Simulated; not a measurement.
The cell is BaMg3F8 on the sites of the fluorite structure (relaxed group Cmmm); cell and atoms were relaxed with r2SCAN. Space group Cmmm (No. 65), orthorhombic; a = 7.764 Å, b = 11.131 Å, c = 3.399 Å in the conventional setting, 12.24 Å³ an atom. Around Mg lie 8 F at 2.06–2.38 Å; around F lie 2 Mg at 2.12 Å and 2 Ba at 2.57 Å; around F lie 2 Mg at 2.06 Å; around Mg lie 6 F at 2.12 Å; around F lie 3 Mg at 2.12–2.38 Å and 1 Ba at 2.56 Å; around Ba lie 8 F at 2.56–2.57 Å.

```
Mg F Ba
1.0
     3.88177   -5.56531    0.00000
     3.88177    5.56531    0.00000
     0.00000    0.00000    3.39857
Mg F Ba
3 8 1
Direct
  0.00000 0.00000 0.00000
  0.50000 0.00000 0.50000
  0.00000 0.50000 0.50000
  0.32638 0.67362 0.50000
  0.10532 0.89468 0.50000
  0.90191 0.62733 0.00000
  0.62733 0.90191 0.00000
  0.37267 0.09809 0.00000
  0.09809 0.37267 0.00000
  0.89468 0.10532 0.50000
  0.67362 0.32638 0.50000
  0.50000 0.50000 0.00000
```

4 runs of the program on this cell differ in the functional (and in the settings that go with it). Levels are in eV from each run's valence top; v1 is the last filled band, c1 the first empty one.

Run A, mean stress +0.6 GPa (compression positive):

| point | v4 | v3 | v2 | v1 | c1 | c2 |
| --- | --- | --- | --- | --- | --- | --- |
| Γ | -0.90 | -0.76 | -0.49 | -0.03 | 7.51 | 8.91 |
| Y | -0.99 | -0.64 | -0.54 | 0.00 | 7.79 | 10.06 |
| C₀ | -1.00 | -0.75 | -0.55 | -0.01 | 7.79 | 10.14 |

Run B, mean stress +0.6 GPa (compression positive):

| point | v4 | v3 | v2 | v1 | c1 | c2 |
| --- | --- | --- | --- | --- | --- | --- |
| Γ | -0.90 | -0.76 | -0.49 | -0.03 | 6.74 | 8.14 |
| Y | -0.99 | -0.64 | -0.54 | 0.00 | 7.01 | 9.28 |
| C₀ | -1.00 | -0.75 | -0.55 | -0.01 | 7.01 | 9.36 |

Run C, mean stress 0.0 GPa (compression positive):

| point | v4 | v3 | v2 | v1 | c1 | c2 |
| --- | --- | --- | --- | --- | --- | --- |
| Γ | -0.90 | -0.76 | -0.49 | -0.02 | 5.39 | 6.81 |
| Y | -0.98 | -0.65 | -0.54 | 0.00 | 5.65 | 7.89 |
| C₀ | -0.99 | -0.74 | -0.54 | -0.01 | 5.66 | 7.95 |

Run D, mean stress +3.7 GPa (compression positive):

| point | v4 | v3 | v2 | v1 | c1 | c2 |
| --- | --- | --- | --- | --- | --- | --- |
| Γ | -0.88 | -0.72 | -0.47 | -0.02 | 4.79 | 6.06 |
| Y | -0.96 | -0.62 | -0.52 | 0.00 | 5.08 | 7.19 |
| C₀ | -0.97 | -0.72 | -0.53 | -0.01 | 5.08 | 7.26 |

Question: Match the runs to PBE, r2SCAN, HSE06, PBE0.

Answer: A is PBE0, B is HSE06, C is r2SCAN, D is PBE. In order of the gap: PBE 4.79, r2SCAN 5.39, HSE06 6.74, PBE0 7.51 eV. The stress vanishes for r2SCAN, which relaxed the cell.

No spin polarisation. The prototype was imposed, so other structures may be more stable.

The runs are scalar-relativistic, without spin-orbit coupling.

The stress of a hybrid is loosely converged in these runs.

The meshes of the hybrids are coarse, so their gaps aren't converged to the digits shown.

Wall times with 12 atoms in the input: r2SCAN relaxation, 21 s; PBE band structure, 23 s; r2SCAN single point, 26 s; PBE relaxation, 44 s; PBE0 single point, 54 s; HSE06 single point, 75 s. They ran on one NVIDIA H100 GPU, with 2 threads of AMD EPYC 7R13 (Zen 3). This isn't a like-for-like benchmark. The hosts were shared, so the times are rough. The program was a development build.
